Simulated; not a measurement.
A crystal relaxed with r2SCAN in a plane-wave code has space group Pm (No. 6) and a = 5.904 Å, b = 3.696 Å, c = 6.546 Å, β = 90.8°.

```tsv
atom	site	x	y	z
Xx	1a	0.7670	0.0000	0.3419
Y	1b	0.2611	0.5000	0.1502
O	1a	0.3286	0.0000	0.3321
O	1b	0.6435	0.5000	0.1559
O	1a	0.0095	0.0000	0.9825
Y	1b	0.7529	0.5000	0.8309
Y	1a	0.2508	0.0000	0.6701
O	1b	0.3574	0.5000	0.8318
O	1a	0.6370	0.0000	0.6739
O	1b	0.9921	0.5000	0.5305
```

r2SCAN gives an indirect gap of 4.47 eV, from Γ to D; the least direct gap is 4.52 eV at Γ. HSE06 gives an indirect gap of 5.44 eV, from Γ to D; the least direct gap is 5.48 eV at Γ. Meshes: r2SCAN 4×8×4, HSE06 4×4×2. r2SCAN's ε∞ is 4.1, 4.3 and 4.3 along x, y and z.

**Question.** Which element is Xx?
A. Lu
B. Sc
C. La

**Answer.** C. Xx is La: a 10-atom cell of LaY3O6 built on A-La2O3 (relaxed group Pm). La is surrounded by 7 O at 2.31–2.77 Å; Y is surrounded by 6 O at 2.17–2.60 Å; O is surrounded by 3 Y at 2.23–2.27 Å and 1 La at 2.59 Å; O is surrounded by 2 Y at 2.23–2.26 Å and 2 La at 2.32 Å; O is surrounded by 5 Y at 2.51–2.60 Å and 1 La at 2.77 Å; Y is surrounded by 7 O at 2.22–2.58 Å; Y is surrounded by 7 O at 2.22–2.56 Å; O is surrounded by 4 Y at 2.17–2.34 Å (further sites aren't listed).

Values at 0 K without nuclear motion; spin polarisation is off, and the phase may be a hypothetical one.

The runs are scalar-relativistic, without spin-orbit coupling.

The meshes of the hybrids are coarse, so their gaps aren't converged to the digits shown.

For a response run the program warns that the ground state's bands aren't all converged, so ε∞ carries an extra error.

Timing: 7 timed runs behind this (inputs of 10 atoms) needed 27 s to 2.5 min of wall time each (median 40 s), on 2 threads of AMD EPYC 7R13 (Zen 3), plus one NVIDIA H100 GPU for 3 of the runs. Of these: HSE06 single point, 36 s on one NVIDIA H100 GPU, with 2 threads; r2SCAN single point, 37 s on 2 threads; r2SCAN relaxation, 2.5 min on 2 threads. Each time covers all that its run computed. The hosts were shared, and the program was a development build.
